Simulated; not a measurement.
## Notes on LaAgSn

```yaml
crystal:
  lattice:
    - [2.38600, 4.13268, 0.00000]
    - [-2.38600, 4.13268, 0.00000]
    - [0.00000, 0.00000, 8.26641]
  atoms:
    - { symbol: Sn, position: [0.33330, 0.33340, 0.45820] }
    - { symbol: Sn, position: [0.66660, 0.66670, 0.95820] }
    - { symbol: Ag, position: [0.33330, 0.33340, 0.00140] }
    - { symbol: Ag, position: [0.66660, 0.66670, 0.50140] }
    - { symbol: La, position: [0.00000, 0.00000, 0.25000] }
    - { symbol: La, position: [0.00000, 0.00000, 0.75000] }
```

The numbers come from plane-wave PAW DFT: PBE, spin-orbit coupling, 420 eV, 6×6×3 Γ-centred k points, cold occupations (width 0.0362 eV). Nothing was relaxed.

The state carries no moments; the state need not be the lowest.

Task: What does the stress say?

Result: The pressure is 1.0 GPa (compression positive), so with the atoms held at these fractions the cell would first expand. The principal stresses -0.7, 1.8, 1.8 GPa differ, so its shape would change too.

Task: Which atom feels the largest force, and which way?

Result: The largest is on La5 (and as large on other atoms): 0.55 eV/Å, components (0.00, 0.00, -0.55). It makes 122° with the line to a nearest neighbour, Sn1 at 3.25 Å.

Task: Metal or insulator?

Result: It is a metal, with about 0.82 states/eV a cell as the mean within 0.25 eV of the Fermi level, mostly La d (62 %) and Sn p (17 %).

Task: What is the formation energy?

Result: -0.63 eV an atom against the elements' usual phases (free molecules for gases, crystals otherwise, with no correction for O₂ or N₂), so it is bound against them; other compounds may still compete. Relaxing would lower it.

Task: How is the charge shared?

Result: Bader charges in e: La +1.42, Ag -0.68, Sn -0.74. In the mean La gives up most and Sn takes most.

Origin: a known structure type with other elements, at an estimated volume, so it need not be a known compound. Caveats: f levels without a U or exact exchange are poorly placed.

The run behind this (6 atoms in its input) took 3.5 min of wall time on 2 threads of Arm Neoverse V2. The command was `dft run input.yaml --threads 2 --pin off --max-ram 5120MiB --backend cpu --events-out ev --progress --plain --runs-dir out`. The host was shared with other jobs. The program was a development build.
